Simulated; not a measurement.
Method: DFT PBE, scalar-relativistic, plane waves, PAW. Settings: cutoff 420 eV, Γ-centred meshes spaced at most about 0.3 Å⁻¹, and about 0.25 Å⁻¹ or finer for metals (2π included), Gaussian smearing. Spin is collinear.

All energies are static (0 K, no zero-point motion).

Compare these two cells of TaCoS₃, each relaxed at this level.

A. (parallel moments up to 2.4 μB)

```yaml
crystal:
  lattice:
    - [4.77987, 0.00000, 0.00000]
    - [0.00000, 4.77987, 0.00000]
    - [0.00000, 0.00000, 4.77987]
  atoms:
    - { symbol: Ta, position: [0.00000, 0.00000, 0.00000] }
    - { symbol: Co, position: [0.50000, 0.50000, 0.50000] }
    - { symbol: S, position: [0.50000, 0.00000, 0.00000] }
    - { symbol: S, position: [0.00000, 0.50000, 0.00000] }
    - { symbol: S, position: [0.00000, 0.00000, 0.50000] }
```

B. (opposed, unequal moments (Ta -0.8, Co +0.3 μB) on the magnetic atoms; signs in the order of the file − + 0 0 0)

```yaml
crystal:
  lattice:
    - [4.31996, 0.00000, 0.00000]
    - [0.00000, 4.31996, 0.00000]
    - [0.00000, 0.00000, 4.31996]
  atoms:
    - { symbol: Ta, position: [0.50000, 0.50000, 0.50000] }
    - { symbol: Co, position: [0.00000, 0.00000, 0.00000] }
    - { symbol: S, position: [0.50000, 0.00000, 0.00000] }
    - { symbol: S, position: [0.00000, 0.50000, 0.00000] }
    - { symbol: S, position: [0.00000, 0.00000, 0.50000] }
```

Question: Which would you expect to be lower, and how large is the difference?

Answer: A is lower, by 204 meV/atom. A has the cubic perovskite type, space group Pm-3m (No. 221), 21.8 Å³/atom and no gap on its mesh; B has the cubic perovskite type, space group Pm-3m (No. 221), 16.1 Å³/atom and no gap. Counting S atoms around Co and Ta (those within 1.25 times the shortest such distance or 1.15 times the sum of covalent radii; the shortest distance is added where it is long for a bond), A has Ta 6, Co 12 from 3.4 Å and B has Ta 12, Co 6. Their magnetic states differ too, which can make part of the margin. The lower one is the more open, so pressure narrows the difference. Even the lower one lies +0.23 eV/atom against the reference forms of the elements (uncorrected), so neither is stable at this level. Both come from invented guesses. The two hold different spin states, and a Hubbard U can change their order.

These runs have no spin–orbit coupling, which can matter for Ta. No Hubbard U is applied to the 3d shell of Co. The magnetic state reached may not be the lowest. Cells relaxed within their symmetry can be saddle points. Some types were kept out of the candidates beforehand, so the set may lack a known form.
